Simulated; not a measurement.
**Gd$_{2}$SeO$_{2}$ under several functionals and dispersion corrections (calculated)**

Starting cell:

```xyz
5
Lattice="3.8751 0.0000 0.0000 -1.9375 3.3559 0.0000 0.0000 0.0000 6.8466" Properties=species:S:1:pos:R:3 pbc="T T T"
Gd    0.0000    2.2373    1.9734
Gd    1.9375    1.1186    4.8732
O     0.0000    2.2373    4.2883
O     1.9375    1.1186    2.5583
Se    0.0000    0.0000    0.0000
```

Plane waves and PAW, scalar-relativistic (no spin–orbit coupling), 8×8×4 k-mesh. Spin-polarised, started with antiparallel moments of up to 7.5 μB. In the setting of the table the starting cell (space group P-3m1) has 3.875 × 3.875 × 6.847 Å, angles 90.0 / 90.0 / 120.0°. Each functional was followed to zero pressure with shape and atoms relaxed, then fitted over four more volumes within ±4 % of it.

Problem. What cell, stiffness and gap does each give?

Solution. 
```csv
functional,V0 (Å³/atom),cell,B0 (GPa),B′ from the pressures,gap on the mesh,largest moment in an atom's sphere (μB),cutoff (eV)
revPBE +U (Gd: 6.0 eV),18.77,"3.942 × 3.942 × 6.972 Å, angles 90.0 / 90.0 / 120.0°",98,4.5,2.40 eV,"6.88, antiparallel",420
r2SCAN + rVV10 +U (Gd: 4.0 eV),17.92,"3.883 × 3.883 × 6.863 Å, angles 90.0 / 90.0 / 120.0°",117,4.5,2.64 eV,"6.90, antiparallel",500
LDA +U (Gd: 6.0 eV),17.16,"3.828 × 3.828 × 6.760 Å, angles 90.0 / 90.0 / 120.0°",124,4.4,2.10 eV,"6.84, antiparallel",420
```

The volumes span 9.4 %, from LDA +U (Gd: 6.0 eV) to revPBE +U (Gd: 6.0 eV), and the stiffness falls as the cell grows.

Caveats: gaps at these levels are rough, and mostly too small; not tested for a lower state; one pattern of opposed moments was run, and the real order may differ; state of the open shells carried from another run; the cell was built on a prototype listed for this compound, which may not be its ambient form.

Points behind the fit for r2SCAN + rVV10 +U (Gd: 4.0 eV):

```
V (Å³/atom)  E − Emin (meV/atom)  P (GPa)
     17.209                11.27     5.23
     17.567                 2.71     2.47
     17.926                 0.00    -0.02
     18.284                 2.54    -2.23
     18.643                 9.79    -4.22
```

Time and hardware: 21 of the runs behind this (inputs of 5 atoms) needed 2.5 to 99 s of wall time each (median 39 s), on 8 threads of Arm Neoverse V1. Of these: PBE+U single point (2 runs), 2.5 to 5.4 s each; LDA+U fixed-volume relaxation (6 runs), 23 to 36 s each; revPBE+U fixed-volume relaxation (6 runs), 19 to 41 s each; PBE+U fixed-volume relaxation, 42 s. Launch command: `dft run input.yaml --threads 8 --pin off --max-ram 12288MiB --backend cpu --events-out ev --progress --plain --runs-dir out`. Each time covers all that its run computed. The hosts were shared with other jobs. The program was a development build.
